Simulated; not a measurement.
# HgI2: a single-point run

Wanted: a converged single-point run for HgI2, and a check of what comes out. The structure is shown as the input types it. The cell is built on a prototype (fluorite) and needn't be the phase found in nature.

Computed with an electronic-structure code (density functional or hybrid calculation with the settings of its input, plane waves (as first typed), unless a step's input says otherwise).

5 further runs of the same task are left out: 1 for a known fault of the program, 4 that didn't finish.

## 1. The structure to begin with

Symmetry: Fm-3m, No. 225, cubic system. The conventional cell has a = 7.679 Å, b = 7.679 Å, c = 7.679 Å, α = 90.00°, β = 90.00°, γ = 90.00°. Around Hg (site symmetry m-3m) lie 8 I at 3.32 Å. Around I (site symmetry -43m) lie 4 Hg at 3.32 Å.

As a file:

```cif
data_structure
_symmetry_space_group_name_H-M 'P 1'
_symmetry_Int_Tables_number 1
_cell_length_a 5.4297
_cell_length_b 5.4297
_cell_length_c 5.4297
_cell_angle_alpha 60.000
_cell_angle_beta 60.000
_cell_angle_gamma 60.000
_cell_volume 113.19
loop_
_atom_site_label
_atom_site_type_symbol
_atom_site_fract_x
_atom_site_fract_y
_atom_site_fract_z
_atom_site_occupancy
Hg1 Hg 0.00000 0.00000 0.00000 1
I1 I 0.25000 0.25000 0.25000 1
I2 I 0.75000 0.75000 0.75000 1
```

## 2. The calculation

Contents of input.yaml:

```yaml
crystal:
  lattice:
    - [0.0, 3.8393698278, 3.8393698278]
    - [3.8393698278, 0.0, 3.8393698278]
    - [3.8393698278, 3.8393698278, 0.0]
  atoms:
    - { symbol: Hg, position: [0.0, 0.0, 0.0] }
    - { symbol: I, position: [0.25, 0.25, 0.25] }
    - { symbol: I, position: [0.75, 0.75, 0.75] }
kpoints:
  mp_grid: { grid: [4, 4, 4] }
hamiltonian:
  xc: pbe
scf:
  occupations: { method: fermi_dirac, width: 0.02 }
  n_extra_bands: 4
  convergence: { dr2_threshold: 1.0 }
  max_iter: 70
output:
  forces: true
  stress: true
  eigenvalues: true
```

The run is started by

```bash
$ dft run input.yaml --threads 4 --pin off --max-ram 3686MiB --backend cpu --events-out ev --progress --plain --runs-dir out
```

Q: Will this input give a usable result? If not, why, and what should change?

The program finished normally, with warnings (force scf threshold loose, stress scf threshold loose). Its log warns: «scf.convergence.dr2_threshold = 1e0 eV is looser than this run's default, which is 1e-7 eV or tighter. The error in the forces grows as the threshold's square root ...»

The threshold asked is loose, but the program put off the close and ended at dr2 = 2.4e-7, so little accuracy was lost here.

Run again and compare: delete scf.convergence.dr2_threshold (the default then holds).

Of two timed runs behind this (inputs of 3 atoms), the shorter needed 3.2 s of wall time and the longer 3.5 s, on 4 threads (processor not recorded). Among them: PBE single point, 3.2 s. The program was a development build.
